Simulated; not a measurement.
Elements on the sites of an ideal zinc blende lattice, at a guessed lattice constant:

```
Al P Ga In Tl
1.0
     2.71470    2.71470    5.42940
    -2.71470   -2.71470    5.42940
     8.14410   -5.42940    2.71470
Al P Ga In Tl
2 10 5 2 1
Direct
  0.10000 0.50000 0.80000
  0.40000 0.00000 0.20000
  0.57500 0.87500 0.60000
  0.47500 0.37500 0.80000
  0.97500 0.87500 0.80000
  0.37500 0.87500 0.00000
  0.77500 0.87500 0.20000
  0.67500 0.37500 0.40000
  0.17500 0.87500 0.40000
  0.07500 0.37500 0.60000
  0.87500 0.37500 0.00000
  0.27500 0.37500 0.20000
  0.20000 0.00000 0.60000
  0.60000 0.00000 0.80000
  0.00000 0.00000 0.00000
  0.80000 0.00000 0.40000
  0.50000 0.50000 0.00000
  0.30000 0.50000 0.40000
  0.70000 0.50000 0.60000
  0.90000 0.50000 0.20000
```

Cell and atoms were relaxed without symmetry on coarser meshes and computed once more. Method: DFT PBE, scalar-relativistic, plane waves, PAW.

Cutoff 420 eV; k points 4×4×3 on the computed 20-atom cell (Γ-centred); Gaussian smearing, width 0.02 eV; no spin polarisation.

The relaxation ran on 2×2×2 (shifted) and then 3×3×2 k points with a smearing of 0.1 eV, from sites shaken by 0.02 Å.

Question: What does the relaxation give?

Answer: A volume of 22.58 Å³/atom and a gap on the mesh of 1.09 eV. It lies 0.35 eV/atom below the elements' standard states (static lattices, no corrections for gases). The atoms leave their sites by 0.11 Å (root mean square) and 0.21 Å at most, and the cell stretches by up to 0.1 % at fixed volume.

```
CELL_PARAMETERS angstrom
2.82506 2.82477 5.64294
-2.83218 -2.83256 5.65047
8.48116 -5.65637 2.82188
ATOMIC_POSITIONS crystal
Al 0.09799 0.50041 0.80144
Al 0.40221 0.00140 0.19683
P 0.56958 0.89317 0.60223
P 0.45581 0.36851 0.81410
P 0.97440 0.87061 0.79954
P 0.37418 0.87155 0.00111
P 0.76893 0.90060 0.19913
P 0.68244 0.36336 0.40398
P 0.17185 0.89665 0.39982
P 0.08164 0.36599 0.61142
P 0.87183 0.36779 0.98228
P 0.29918 0.36329 0.18891
Ga 0.19847 0.00186 0.60370
Ga 0.59650 0.00020 0.80448
Ga 0.00117 0.00039 0.99545
Ga 0.80031 0.00373 0.40144
Ga 0.49994 0.50019 0.99687
In 0.29831 0.50408 0.40053
In 0.69401 0.50260 0.61107
Tl 0.90357 0.50336 0.19045
```

Spin-orbit coupling is left out, which matters for the bands of heavy elements. The gap is read on a mesh, which can miss the band edges, so it can be too wide.

Cost: 2 runs of about 2.5 core-minutes in all (earlier runs that led there not counted), on AMD EPYC 9R45 (Zen 5) (shared hosts).